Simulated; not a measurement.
## Ti₃Re: from a trial structure to a relaxed crystal

Level of theory: DFT PBE, scalar-relativistic, plane waves, PAW. Cutoff 420 eV, Γ-centred k mesh, Gaussian smearing, no spin polarisation in the final step.

This is the end of a relaxation of cell and atoms.

```yaml
crystal:
  lattice:
    - [5.05094, 0.00000, 0.00000]
    - [0.00000, 5.05094, 0.00000]
    - [0.00000, 0.00000, 5.05094]
  atoms:
    - { symbol: Ti, position: [0.00000, 0.50000, 0.25000] }
    - { symbol: Ti, position: [0.00000, 0.50000, 0.75000] }
    - { symbol: Ti, position: [0.25000, 0.00000, 0.50000] }
    - { symbol: Ti, position: [0.75000, 0.00000, 0.50000] }
    - { symbol: Ti, position: [0.50000, 0.75000, 0.00000] }
    - { symbol: Ti, position: [0.50000, 0.25000, 0.00000] }
    - { symbol: Re, position: [0.00000, 0.00000, 0.00000] }
    - { symbol: Re, position: [0.50000, 0.50000, 0.50000] }
```

Formation energies are uncorrected and refer to the elements' standard structures at the same level.

(1) What space group does it have?

(2) How far does it lie from the elements in energy?

(3) Is it a metal?

Results:

(1) Pm-3n (No. 223). Conventional cell: a = 5.051 Å. Ti is coordinated by 2 Ti at 2.53 Å, 4 Re at 2.82 Å and 8 Ti at 3.09 Å; Re is coordinated by 12 Ti at 2.82 Å.

(2) -0.10 eV/atom.

(3) Yes, bands cross the Fermi level on the 8×8×8 mesh.

The final run used a 8×8×8 mesh on its 8-atom cell and 0.10 eV smearing. The k mesh leaves about 4 meV/atom of noise in metals. Spin–orbit coupling is left out. The cell came from a trial start, so Ti₃Re may not exist in this structure.

Cost: 5 runs of about 8.6 core-minutes in all, on Intel Xeon 6975P-C (Granite Rapids) (shared hosts).